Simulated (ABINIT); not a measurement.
# TePd (Pm-3m) in ABINIT: reference runs

Aim: a first look at TePd with PBE, on the cell as given and on a disturbed one.

Everything below comes from runs of ABINIT 10.8.3 (patched build). Logs are shortened: lines on timing, memory, paths and dates and some standing lists are left out, and cuts for length are marked. The log counts tension as positive stress, the text compression.

## Step 1: Starting point

Symmetry: Pm-3m, No. 221, cubic system. Conventional cell: a = 3.631 Å, b = 3.631 Å, c = 3.631 Å, α = 90.00°, β = 90.00°, γ = 90.00°. Pd (site symmetry m-3m) has 8 Te at 3.14 Å as nearest neighbours. Te (site symmetry m-3m) is surrounded by 8 Pd at 3.14 Å.

Measurements of this composition are mostly on another form, of space group No. 194.

## Step 2: Single point, PBE

Contents of run.abi:

```
# Pseudopotentials
pp_dirpath "./"
pseudos "Pd.GGA_PBE-JTH.xml, Te.GGA_PBE-JTH.xml"

# Structure
structure "poscar:POSCAR"
natom 2

# Plane-wave basis
ecut 22.0
pawecutdg 44.0
pawxcdev 0

# k points
kptopt 1
ngkpt 7 7 7
nshiftk 1
shiftk 0.0 0.0 0.0

# Exchange and correlation
ixc 11

# Bands and occupations
nband 16
occopt 3
tsmear 0.05 eV

# SCF cycle
nstep 100
tolvrs 1.0e-9

# Output
iomode 3
prtwf 0
prtden 0
prteig 0
prtebands 0
enunit 2
```

Contents of POSCAR:

```
TePd
1.0
    3.6310931200      0.0000000000      0.0000000000
    0.0000000000      3.6310931200      0.0000000000
    0.0000000000      0.0000000000      3.6310931200
Pd Te
1 1
Direct
    0.0000000000      0.0000000000      0.0000000000  Pd
    0.5000000000      0.5000000000      0.5000000000  Te
```

Potentials or basis: JTH PAW PBE v2.0.

Command:

```console
$ abinit run.abi > log 2>&1
```

run.abo:

```text
.Version 10.8.3 of ABINIT
 Symmetries : space group Pm -3 m (#221); Bravais cP (primitive cubic)
================================================================================
 Values of the parameters that define the memory need of the present run
     intxc =       0    ionmov =       0      iscf =      17    lmnmax =      18
     lnmax =       6     mgfft =      30  mpssoang =       3    mqgrid =    3001
     natom =       2  nloc_mem =       2    nspden =       1   nspinor =       1
    nsppol =       1      nsym =      48    n1xccc =       1    ntypat =       2
    occopt =       3   xclevel =       2
       mpw =        1604          nfft =       27000          nkpt =          20
 PAW method is used; the additional fine FFT grid is defined by:
   mgfftf=        45    nfftf =     91125
================================================================================
================================================================================

--------------------------------------------------------------------------------
------------- Echo of variables that govern the present computation ------------
--------------------------------------------------------------------------------
 -outvars: echo values of preprocessed input variables --------
            acell      1.0000000000E+00  1.0000000000E+00  1.0000000000E+00 Bohr
              amu      1.06420000E+02  1.27600000E+02
             ecut      2.20000000E+01 Hartree
           enunit           2
              ixc          11
         kptrlatt        7    0    0      0    7    0      0    0    7
          kptrlen      4.80324007E+01
            natom           2
            nband          16
            ngfft          30      30      30
          ngfftdg          45      45      45
             nkpt          20
            nstep         100
             nsym          48
           ntypat           2
           occopt           3
        pawecutdg      4.40000000E+01 Hartree
         pawxcdev           0
           prtden           0
        prtebands           0
           prteig           0
            prtwf           0
            rprim      6.8617715345E+00  0.0000000000E+00  0.0000000000E+00
                       0.0000000000E+00  6.8617715345E+00  0.0000000000E+00
                       0.0000000000E+00  0.0000000000E+00  6.8617715345E+00
          spgroup         221
           tolvrs      1.00000000E-09
           tsmear      1.83746611E-03 Hartree
            typat      1  2
           useylm           1
           xangst      0.0000000000E+00  0.0000000000E+00  0.0000000000E+00
                       1.8155465600E+00  1.8155465600E+00  1.8155465600E+00
            xcart      0.0000000000E+00  0.0000000000E+00  0.0000000000E+00
                       3.4308857672E+00  3.4308857672E+00  3.4308857672E+00
             xred      0.0000000000E+00  0.0000000000E+00  0.0000000000E+00
                       5.0000000000E-01  5.0000000000E-01  5.0000000000E-01
            znucl       46.00000   52.00000

================================================================================

 chkinp: Checking input parameters for consistency.

================================================================================
== DATASET  1 ==================================================================

--- !DatasetInfo
iteration_state: {dtset: 1, }
dimensions: {natom: 2, nkpt: 20, mband: 16, nsppol: 1, nspinor: 1, nspden: 1, mpw: 1604, }
cutoff_energies: {ecut:  22.0, pawecutdg:  44.0, }
electrons: {nelect:   2.40000000E+01, charge:   0.00000000E+00, occopt:   3.00000000E+00, tsmear:   1.83746611E-03, }
meta: {optdriver: 0, ionmov: 0, optcell: 0, iscf: 17, paral_kgb: 0, }
...

 Exchange-correlation functional for the present dataset will be:
  GGA: Perdew-Burke-Ernzerhof functional - ixc=11
  J.P.Perdew, K.Burke, M.Ernzerhof, PRL 77, 3865 (1996)

 Real(R)+Recip(G) space primitive vectors, cartesian coordinates (Bohr,Bohr^-1):
 R(1)=  6.8617715  0.0000000  0.0000000  G(1)=  0.1457350  0.0000000  0.0000000
 R(2)=  0.0000000  6.8617715  0.0000000  G(2)=  0.0000000  0.1457350  0.0000000
 R(3)=  0.0000000  0.0000000  6.8617715  G(3)=  0.0000000  0.0000000  0.1457350
 Unit cell volume ucvol=  3.2307902E+02 bohr^3
 Angles (23,13,12)=  9.00000000E+01  9.00000000E+01  9.00000000E+01 degrees

 Coarse grid specifications (used for wave-functions):

 getcut: wavevector=  0.0000  0.0000  0.0000  ngfft=  30  30  30
         ecut(hartree)=     22.000   => boxcut(ratio)=   2.07066

 Fine grid specifications (used for densities):

 getcut: wavevector=  0.0000  0.0000  0.0000  ngfft=  45  45  45
         ecut(hartree)=     44.000   => boxcut(ratio)=   2.14746

--- Pseudopotential description ------------------------------------------------
- pspini: atom type   1  psp file is ./Pd.GGA_PBE-JTH.xml
[... 62 lines left out ...]
comment   : Summary of ground state results
lattice_vectors:
- [  6.8617715,   0.0000000,   0.0000000, ]
- [  0.0000000,   6.8617715,   0.0000000, ]
- [  0.0000000,   0.0000000,   6.8617715, ]
lattice_lengths: [   6.86177,    6.86177,    6.86177, ]
lattice_angles: [ 90.000,  90.000,  90.000, ] # degrees, (23, 13, 12)
lattice_volume:   3.2307902E+02
convergence: {deltae:  4.036E-12, res2:  1.514E-10, residm:  1.028E-05, diffor: null, }
etotal    :  -1.37138368E+02
entropy   :   0.00000000E+00
fermie    :  -3.65264974E-02
cartesian_stress_tensor: # hartree/bohr^3
- [  3.49569791E-04,   0.00000000E+00,   0.00000000E+00, ]
- [  0.00000000E+00,   3.49569791E-04,   0.00000000E+00, ]
- [  0.00000000E+00,   0.00000000E+00,   3.49569791E-04, ]
pressure_GPa:  -1.0285E+01
xred      :
- [  0.0000E+00,   0.0000E+00,   0.0000E+00, Pd]
- [  5.0000E-01,   5.0000E-01,   5.0000E-01, Te]
cartesian_forces: # hartree/bohr
- [ -0.00000000E+00,  -0.00000000E+00,  -0.00000000E+00, ]
- [ -0.00000000E+00,  -0.00000000E+00,  -0.00000000E+00, ]
force_length_stats: {min:   0.00000000E+00, max:   0.00000000E+00, mean:   0.00000000E+00, }
...

 Integrated electronic density in atomic spheres:
 ------------------------------------------------
 Atom  Sphere_radius  Integrated_density
    1        2.51165         16.66448178
    2        2.31107          2.97051750

================================================================================

 ----iterations are completed or convergence reached----

 Mean square residual over all n,k,spin=   32.119E-09; max=  10.276E-06
 reduced coordinates (array xred) for    2 atoms
       0.000000000000      0.000000000000      0.000000000000
       0.500000000000      0.500000000000      0.500000000000
 rms dE/dt=  0.0000E+00; max dE/dt=  0.0000E+00; dE/dt below (all hartree)
    1       0.000000000000      0.000000000000      0.000000000000
    2       0.000000000000      0.000000000000      0.000000000000

 cartesian coordinates (angstrom) at end:
    1      0.00000000000000     0.00000000000000     0.00000000000000
    2      1.81554656000000     1.81554656000000     1.81554656000000

 cartesian forces (hartree/bohr) at end:
    1     -0.00000000000000    -0.00000000000000    -0.00000000000000
    2     -0.00000000000000    -0.00000000000000    -0.00000000000000
 frms,max,avg= 0.0000000E+00 0.0000000E+00   0.000E+00  0.000E+00  0.000E+00 h/b

 cartesian forces (eV/Angstrom) at end:
    1     -0.00000000000000    -0.00000000000000    -0.00000000000000
    2     -0.00000000000000    -0.00000000000000    -0.00000000000000
 frms,max,avg= 0.0000000E+00 0.0000000E+00   0.000E+00  0.000E+00  0.000E+00 e/A
 length scales=  1.000000000000  1.000000000000  1.000000000000 bohr
              =  0.529177210544  0.529177210544  0.529177210544 angstroms
 Fermi (or HOMO) energy (hartree) =  -0.03653   Average Vxc (hartree)=  -0.38665
 Eigenvalues (hartree) for nkpt=  20  k points:
 kpt#   1, nband= 16, wtk=  0.00292, kpt=  0.0000  0.0000  0.0000 (reduced coord)
  -3.12548   -1.86686   -1.86686   -1.86686   -0.50980   -0.14665   -0.14665   -0.11098
  -0.11098   -0.11098   -0.06784   -0.06784   -0.06784    0.00992    0.19777    0.19777
      occupation numbers for kpt#   1
   2.00000    2.00000    2.00000    2.00000    2.00000    2.00000    2.00000    2.00000
   2.00000    2.00000    2.00000    2.00000    2.00000    0.00000    0.00000    0.00000
 prteigrs : prtvol=0 or 1, do not print more k-points.

 Fermi (or HOMO) energy (eV) =  -0.99394   Average Vxc (eV)= -10.52125
 Eigenvalues (   eV  ) for nkpt=  20  k points:
 kpt#   1, nband= 16, wtk=  0.00292, kpt=  0.0000  0.0000  0.0000 (reduced coord)
 -85.04858  -50.79976  -50.79976  -50.79976  -13.87224   -3.99066   -3.99066   -3.01980
  -3.01980   -3.01980   -1.84602   -1.84602   -1.84602    0.27005    5.38172    5.38172
 prteigrs : prtvol=0 or 1, do not print more k-points.

--- !EnergyTerms
iteration_state     : {dtset: 1, }
comment             : Components of total free energy in Hartree
kinetic             :  1.56966571721731E+01
hartree             :  3.04450775895774E+01
xc                  : -8.22225252213518E+00
Ewald energy        : -8.70507897368876E+01
psp_core            :  1.15662653267898E+01
local_psp           : -8.84263476260207E+01
PAW spherical_terms : -1.11465127133967E+01
internal            : -1.37137902509900E+02
'-kT*entropy'       : -4.55578622217275E-04
total_energy        : -1.37138358088522E+02
total_energy_eV     : -3.73172483108642E+03
...

--- !EnergyTermsDC
iteration_state     : {dtset: 1, }
comment             : '"Double-counting" decomposition of free energy'
band_energy         : -2.02671722778391E+01
Ewald energy        : -8.70507897368876E+01
psp_core            :  1.15662653267898E+01
xc_dc               : -3.08899353248525E+01
PAW spherical_terms : -1.04962802091735E+01
internal            : -1.37137912221963E+02
'-kT*entropy'       : -4.55578622217275E-04
total_energy_dc     : -1.37138367800585E+02
total_energy_dc_eV  : -3.73172509536512E+03
...

--- !EnergyTermsWithPAWCore
iteration_state     : {dtset: 1, }
comment             : 'Components of total free energy, including PAW core contributions'
Total energy        : -1.18406215969277E+04
Total energy DC     : -1.18406216066398E+04
Total energy (eV)   : -3.22199727666504E+05
Total energy DC (eV): -3.22199727930783E+05
...

 Cartesian components of stress tensor (hartree/bohr^3)
  sigma(1 1)=  3.49569791E-04  sigma(3 2)=  0.00000000E+00
  sigma(2 2)=  3.49569791E-04  sigma(3 1)=  0.00000000E+00
  sigma(3 3)=  3.49569791E-04  sigma(2 1)=  0.00000000E+00

-Cartesian components of stress tensor (GPa)         [Pressure= -1.0285E+01 GPa]
- sigma(1 1)=  1.02846983E+01  sigma(3 2)=  0.00000000E+00
- sigma(2 2)=  1.02846983E+01  sigma(3 1)=  0.00000000E+00
- sigma(3 3)=  1.02846983E+01  sigma(2 1)=  0.00000000E+00

== END DATASET(S) ==============================================================
================================================================================

 -outvars: echo values of variables after computation  --------
            acell      1.0000000000E+00  1.0000000000E+00  1.0000000000E+00 Bohr
           etotal     -1.3713836780E+02
            fcart     -0.0000000000E+00 -0.0000000000E+00 -0.0000000000E+00
                      -0.0000000000E+00 -0.0000000000E+00 -0.0000000000E+00
            rprim      6.8617715345E+00  0.0000000000E+00  0.0000000000E+00
                       0.0000000000E+00  6.8617715345E+00  0.0000000000E+00
                       0.0000000000E+00  0.0000000000E+00  6.8617715345E+00
           strten      3.4956979102E-04  3.4956979102E-04  3.4956979102E-04
                       0.0000000000E+00  0.0000000000E+00  0.0000000000E+00
           xangst      0.0000000000E+00  0.0000000000E+00  0.0000000000E+00
                       1.8155465600E+00  1.8155465600E+00  1.8155465600E+00
             xred      0.0000000000E+00  0.0000000000E+00  0.0000000000E+00
                       5.0000000000E-01  5.0000000000E-01  5.0000000000E-01
 Calculation completed.
```

Wall time 26 s (1 thread of Arm Neoverse V2, shared host); peak memory 0.12 GiB.

What came out:

- Free energy: -3731.7251 eV
- Pressure: -10.3 GPa
- Band gap on the k mesh: none (metal or under the smearing width)
- Valence electrons inside the program's atomic spheres: Pd 16.66; Te 2.97

Levels at points of the mesh, in eV from the Fermi level:
| k point | band 10 | band 11 | band 12 | band 13 | band 14 | band 15 |
| --- | --- | --- | --- | --- | --- | --- |
| (0.00, 0.00, 0.00) | -2.03 | -0.85 | -0.85 | -0.85 | 1.26 | 6.38 |

Spin-orbit coupling is left out, which matters for the levels of Te.

## Step 3: Single point, PBE

Contents of run.py:

```python
import json, os
import numpy as np
from ase.units import GPa
from ase.calculators.abinit import Abinit, AbinitProfile
from ase.io import read

atoms = read('TePd.xyz')

profile = AbinitProfile(command='abinit', pp_paths=[os.path.abspath('pseudos')])
params = dict(
    pps='pawxml', xc='PBE',
    ecut=598.6505,
    pawecutdg=1197.301,
    pawxcdev=0,
    kptopt=1,
    ngkpt=[7, 7, 7],
    nshiftk=1,
    shiftk=[0.0, 0.0, 0.0],
    ixc=11,
    nband=16,
    occopt=3,
    tsmear=0.05,
    nstep=100,
    tolvrs=1e-09,
    prtwf=0,
    prtden=0,
)

atoms.calc = Abinit(profile=profile, directory='run', **params)
energy = atoms.get_potential_energy()
forces = atoms.get_forces()
stress = atoms.get_stress()
print(f'energy {energy:.6f} eV')
print('forces (eV/A)')
print(np.round(forces, 5))
print('stress (GPa, Voigt, tension positive)', np.round(stress / GPa, 4))
json.dump(dict(energy=energy, forces=forces.tolist(), stress=stress.tolist(), cell=atoms.cell.tolist(), frac=atoms.get_scaled_positions(wrap=False).tolist()), open('results.json', 'w'))
```

Contents of TePd.xyz:

```xyz
2
Lattice="3.6310931200 0.0000000000 0.0000000000 0.0000000000 3.6310931200 0.0000000000 0.0000000000 0.0000000000 3.6310931200" Properties=species:S:1:pos:R:3 pbc="T T T"
Pd     0.0000000000      0.0000000000      0.0000000000
Te     1.8155465600      1.8155465600      1.8155465600
```

Potentials or basis: JTH PAW PBE v2.0.

Command:

```console
$ python run.py
```

The program printed:

```text
energy -3731.724839 eV
forces (eV/A)
[[-0. -0. -0.]
 [-0. -0. -0.]]
stress (GPa, Voigt, tension positive) [10.2847 10.2847 10.2847  0.      0.      0.    ]
```

abinit.in:

```text
ecut 598.6505 eV
ixc 11
kptopt 1
natom 2
nband 16
ngkpt
7 7 7
nshiftk 1
nsppol 1
nstep 100
occopt 3
pawecutdg 1197.301 eV
pawxcdev 0
prtden 0
prtwf 0
shiftk
0.0 0.0 0.0
tolvrs 1e-09
tsmear 0.05 eV
#Definition of the unit cell
acell
1.00000000000000 1.00000000000000 1.00000000000000 Angstrom
rprim
3.63109312000000 0.00000000000000 0.00000000000000
0.00000000000000 3.63109312000000 0.00000000000000
0.00000000000000 0.00000000000000 3.63109312000000
chkprim 0 # Allow non-primitive cells
#Definition of the atom types
ntypat 2
znucl 46 52
#Enumerate different atomic species
typat
 1 2
pseudos "./pseudos/Pd.GGA_PBE-JTH.xml,
./pseudos/Te.GGA_PBE-JTH.xml"
#Definition of the atoms
xcart
0.00000000000000 0.00000000000000 0.00000000000000
3.43088576710536 3.43088576710536 3.43088576710536
chkexit 1 # abinit.exit file in the running directory terminates after the current SCF
```

abinit.abo:

```text
.Version 10.8.3 of ABINIT
 Symmetries : space group Pm -3 m (#221); Bravais cP (primitive cubic)
================================================================================
 Values of the parameters that define the memory need of the present run
     intxc =       0    ionmov =       0      iscf =      17    lmnmax =      18
     lnmax =       6     mgfft =      30  mpssoang =       3    mqgrid =    3001
     natom =       2  nloc_mem =       2    nspden =       1   nspinor =       1
    nsppol =       1      nsym =      48    n1xccc =       1    ntypat =       2
    occopt =       3   xclevel =       2
       mpw =        1604          nfft =       27000          nkpt =          20
 PAW method is used; the additional fine FFT grid is defined by:
   mgfftf=        45    nfftf =     91125
[... 264 lines left out ...]

 -outvars: echo values of variables after computation  --------
            acell      1.8897261259E+00  1.8897261259E+00  1.8897261259E+00 Bohr
           etotal     -1.3713836780E+02
            fcart     -0.0000000000E+00 -0.0000000000E+00 -0.0000000000E+00
                      -0.0000000000E+00 -0.0000000000E+00 -0.0000000000E+00
            rprim      3.6310931200E+00  0.0000000000E+00  0.0000000000E+00
                       0.0000000000E+00  3.6310931200E+00  0.0000000000E+00
                       0.0000000000E+00  0.0000000000E+00  3.6310931200E+00
           strten      3.4956932332E-04  3.4956932332E-04  3.4956932332E-04
                       0.0000000000E+00  0.0000000000E+00  0.0000000000E+00
           xangst      0.0000000000E+00  0.0000000000E+00  0.0000000000E+00
                       1.8155465600E+00  1.8155465600E+00  1.8155465600E+00
             xred      0.0000000000E+00  0.0000000000E+00  0.0000000000E+00
                       5.0000000000E-01  5.0000000000E-01  5.0000000000E-01
 Calculation completed.
```

It took 27 s on 1 thread of Arm Neoverse V2, shared host; peak memory 0.12 GiB.

Results:

| Item | Value |
| --- | --- |
| Free energy | -3731.7251 eV |
| Pressure | -10.3 GPa |
| Band gap on the k mesh | none (metal or under the smearing width) |
| Valence electrons inside the program's atomic spheres | Pd 16.66; Te 2.97 |

Spin-orbit coupling is left out, which matters for the levels of Te.

## Step 4: Single point, PBE (atoms moved at random, drawn with an rms of 0.05 Å)

run.abi, as its differences from that of step 2:

```diff
@@ -5,4 +5,17 @@
 # Structure
-structure "poscar:POSCAR"
+acell 3*1.0 Angstrom
+rprim
+     3.6310931200     0.0000000000     0.0000000000
+     0.0000000000     3.6310931200     0.0000000000
+     0.0000000000     0.0000000000     3.6310931200
+ntypat 2
+znucl 46 52
 natom 2
+typat 1 2
+xred
+     0.0090640000     0.0019310000    -0.0025780000
+     0.4885840000     0.5015950000     0.5002560000
+chkprim 0
+chksymtnons 0
+tolsym 1.0e-6
 
@@ -34,5 +47,8 @@
 prtwf 0
-prtden 0
 prteig 0
 prtebands 0
-enunit 2
+enunit 1
+prtden 1
+prtvha 1
+prtvclmb 1
+prtpot 1
```

Command:

```console
$ abinit run.abi > log 2>&1
```

Run time: 2.9 min. Hardware: 1 thread of Arm Neoverse V2, shared host; peak memory 0.25 GiB.

Results (log left out):

- Free energy: -3731.7274 eV
- Pressure: -10.2 GPa
- Largest force: 0.062 eV/Å
- Band gap on the k mesh: none (metal or under the smearing width)
- Valence electrons inside the program's atomic spheres: Pd 16.66; Te 2.97

Forces on the atoms (eV/Å):
```
Pd   0.062  0.001 -0.008
Te  -0.062 -0.001  0.008
```

Levels at points of the mesh, in eV from the Fermi level:
```tsv
k point	band 9	band 10	band 11	band 12	band 13	band 14	band 15	band 16
(0.00, 0.00, 0.00)	-2.04	-2.03	-0.84	-0.84	-0.83	1.26	6.35	6.38
```
